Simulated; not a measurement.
The system is TiAs.

```
CELL_PARAMETERS angstrom
0.00000 2.88157 2.88157
2.88157 0.00000 2.88157
2.88157 2.88157 0.00000
ATOMIC_POSITIONS crystal
Ti 0.00000 0.00000 0.00000
As 0.75000 0.75000 0.75000
```

The cell was built by a generator and needn't be a form met in nature.

| Property | Result |
| --- | --- |
| Program | unnamed code |
| Task | relaxation of cell and atoms |
| Functional | r2SCAN |
| Dispersion | D4 |
| Potentials or basis | built-in PAW |
| Cutoff | 500 eV (not typed: the program's choice for these potentials) |
| k mesh | 8 × 8 × 8 |
| Occupations | fermi-dirac, width 0.05 eV |
| Spin | no spin polarisation |

At the start: volume 23.93 Å³/atom.

Question: Where does the relaxation end?

Answer: It ends after 4 steps and the volume is 23.39 Å³/atom (-2.2 %); space group F-43m (No. 216, to 0.05 Å).

The path:
```tsv
step	energy change (eV)	largest force (eV/Å)	volume (Å³)
1	0.0000	0.0000	47.85
2	-0.0064	0.0000	46.64
3	-0.0065	0.0000	46.78
4	-0.0062	0.0000	46.78
```

Final structure:
```
CELL_PARAMETERS angstrom
0.00000 2.85985 2.85985
2.85985 0.00000 2.85985
2.85985 2.85985 0.00000
ATOMIC_POSITIONS crystal
Ti 0.00000 0.00000 0.00000
As 0.75000 0.75000 0.75000
```

Caveat: the plane-wave basis is chosen anew once the cell has moved, so the energies of steps on either side of that aren't comparable; pairwise dispersion overbinds metals, which lowers pressure and volume; the PAW data sets come from PBE, with cores solved anew for the run's functional, which leaves a small shift of forces and pressure.

Cost: the r2SCAN+D4 cell relaxation behind this (2 atoms in its input) took 16 s on 2 threads of Arm Neoverse V1, with a peak memory of 0.47 GiB. The command was `dft run input.yaml --threads 2 --pin off --max-ram 5632MiB --backend cpu --events-out ev --progress --plain --runs-dir out`. The host was shared with other jobs. The program was a development build.
